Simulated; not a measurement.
SnS₂ built on the CdCl2 prototype, relaxed with r2SCAN+rVV10: 7 runs, each a construction of maximally localised Wannier functions. It is trigonal, R-3m (No. 166); conventional cell a = 3.661 Å, c = 18.053 Å, 23.29 Å³ an atom. Sn is surrounded by 6 S at 2.57 Å; S is surrounded by 3 Sn at 2.57 Å. The calculation is spin-unpolarised, and the structure need not be a phase that has been made.

```yaml
crystal:
  lattice:
    - [1.83073, 1.05697, 6.01760]
    - [-1.83073, 1.05697, 6.01760]
    - [0.00000, -2.11394, 6.01760]
  atoms:
    - { symbol: Sn, position: [0.00000, 0.00000, 0.00000] }
    - { symbol: S, position: [0.25234, 0.25234, 0.25234] }
    - { symbol: S, position: [0.74766, 0.74766, 0.74766] }
```

Windows count from the top of the filled bands; a dash means that no such window was set (without an outer window there is no disentanglement).

```tsv
functional	SCF mesh	trial orbitals	functions	mesh	window (eV)	frozen (eV)	Ω total (Å²)	Ω invariant (Å²)	largest spread (Å²)	least projectability	interpolation miss of the model's filled bands (eV, to the nearest computed level)
PBE	6×6×6	S s, S p	8	4×4×4	–	–	11.72	10.31	1.50	0.62	0.172
r2SCAN	6×6×6	S s, S p	8	6×6×6	–	–	12.24	10.89	1.57	0.64	0.048
r2SCAN	6×6×6	S p	6	6×6×6	–	–	13.69	13.28	2.28	0.50	0.050
HSE06	6×6×6	S s, S p	8	6×6×6	–	–	12.03	10.72	1.55	0.65	–
HSE06	6×6×6	S p	6	6×6×6	–	–	13.50	13.13	2.25	0.51	–
```

Question: Estimate from these rows what the further settings give.

| functional | SCF mesh | trial orbitals | functions | mesh | window (eV) | frozen (eV) |
| --- | --- | --- | --- | --- | --- | --- |
| PBE | 6×6×6 | S s, S p | 8 | 8×8×8 | – | – |
| PBE | 6×6×6 | S s, S p | 8 | 6×6×6 | – | – |

Answer:
```tsv
functional	SCF mesh	trial orbitals	functions	mesh	window (eV)	frozen (eV)	Ω total (Å²)	Ω invariant (Å²)	largest spread (Å²)	least projectability	interpolation miss of the model's filled bands (eV, to the nearest computed level)
PBE	6×6×6	S s, S p	8	8×8×8	–	–	12.95	11.62	1.68	0.62	0.020
PBE	6×6×6	S s, S p	8	6×6×6	–	–	12.59	11.23	1.62	0.62	0.056
```

A dash in the last column means that the miss wasn't evaluated.

For S s, S p with PBE the spread goes 11.72 Å² (4×4×4), 12.59 Å² (6×6×6), 12.95 Å² (8×8×8): finite differences on a coarse mesh understate it.

The runs are scalar-relativistic, without spin-orbit coupling.

Run times: 7 timed runs behind this (inputs of 3 atoms) needed 1.6 s to 5 min of wall time each (median 3.9 s), on 4 threads of Arm Neoverse V2. Launch command: `dft run input.yaml --threads 4 --pin off --max-ram 3686MiB --backend cpu --events-out ev --progress --plain --runs-dir out`. The hosts were shared, and the program was a development build.
